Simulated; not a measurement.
# Heating and cooling a random packing of Mg₅Zn₂Cl₁₄

A packing of 21 atoms, thrown in at random and pushed apart as soft spheres with like charges further apart (14 Cl, 5 Mg, 2 Zn) went through Langevin stages in a fixed cell of 26.57 Å³/atom, at one k point, without spin and with a Fermi–Dirac width of kT (0.05 eV at least). All numbers below come from DFT PBE, scalar-relativistic, plane waves, PAW.

```json
{"thermostat (K)": "1600", "duration (fs)": "72", "friction (1/fs)": "0.030", "cutoff (eV)": "320", "mean T (K)": "2586", "mean P (GPa)": "4.5", "mean square displacement (Å²)": "0.36"}
{"thermostat (K)": "1600", "duration (fs)": "528", "friction (1/fs)": "0.030", "cutoff (eV)": "420", "mean T (K)": "1664", "mean P (GPa)": "4.0", "mean square displacement (Å²)": "1.90"}
{"thermostat (K)": "1150", "duration (fs)": "510", "friction (1/fs)": "0.030", "cutoff (eV)": "420", "mean T (K)": "1160", "mean P (GPa)": "1.7", "mean square displacement (Å²)": "0.99"}
{"thermostat (K)": "640", "duration (fs)": "543", "friction (1/fs)": "0.030", "cutoff (eV)": "420", "mean T (K)": "661", "mean P (GPa)": "3.0", "mean square displacement (Å²)": "0.40"}
{"thermostat (K)": "300", "duration (fs)": "648", "friction (1/fs)": "0.030", "cutoff (eV)": "420", "mean T (K)": "306", "mean P (GPa)": "1.9", "mean square displacement (Å²)": "0.45"}
```

Means run over the second half of a stage; pressure includes the kinetic part; displacements count from the stage's start, the atoms' common shift taken off. In so short a run the atoms moved about a bond length or less in the hot stages, so this is an annealed packing, not a quenched equilibrium liquid.

Cell and atoms were then relaxed on coarser meshes and computed once more: Plane waves to 420 eV, a k mesh through Γ of 3×3×3 on the computed 21-atom cell and Gaussian smearing (0.02 eV); no spin polarisation.

Q: What structure is left?

A: One draw of many: 27.04 Å³/atom with a gap on the mesh of 3.62 eV, 1.60 eV/atom below the elements' standard states (static lattices, no corrections for gases) (a random packing after short dynamics, relaxed).

Counting as bonded all pairs within 1.2 times the summed covalent radii, but none from a metal cation to another cation:

| atom → neighbour | mean count | mean length (Å) | spread (Å) |
| --- | --- | --- | --- |
| Cl → Mg | 1.79 | 2.50 | 0.15 |
| Cl → Zn | 0.57 | 2.33 | 0.04 |
| Mg → Cl | 5.00 | 2.50 | 0.15 |
| Zn → Cl | 4.00 | 2.33 | 0.04 |

Angles between all pairs of such bonds at an atom (mean ± spread): 118 ± 18° at Cl, 106 ± 28° at Mg, 109 ± 8° at Zn.

```xyz
21
Lattice="7.5664 -0.0057 0.0135 0.0432 9.3389 0.0564 0.0301 0.0317 8.0360" Properties=species:S:1:pos:R:3 pbc="T T T"
Zn    3.4704    2.6004    5.6289
Zn    4.3118    1.6153    1.4476
Cl    0.7248    2.8910    0.4860
Cl    4.4774    3.1049    7.7100
Cl    6.5088    0.7949    6.0449
Cl    4.5203    2.6806    3.5298
Cl    6.2044    5.4608    1.9025
Cl    2.6757    5.6537    1.8586
Cl    0.6173    7.2861    7.3662
Cl    6.1277    0.0879    1.4137
Cl    4.4137    7.6709    3.9241
Cl    2.6305    0.0275    1.3201
Cl    2.3953    0.6532    5.8597
Cl    4.6101    6.9263    7.1118
Cl    0.4096    7.5515    3.9689
Cl    2.0437    4.4758    5.5115
Mg    4.7575    7.3439    1.4277
Mg    2.4055    6.3724    4.1660
Mg    0.7343    0.6471    7.6701
Mg    0.6046    5.2376    0.6664
Mg    6.3138    7.8399    5.6949
```

An odd mesh misses points on the zone edge, so a gap read on it can be too wide.

Cost: 6 runs of about 35 core-minutes in all (earlier runs that led there not counted), on Intel Xeon Platinum 8488C (Sapphire Rapids) (shared hosts).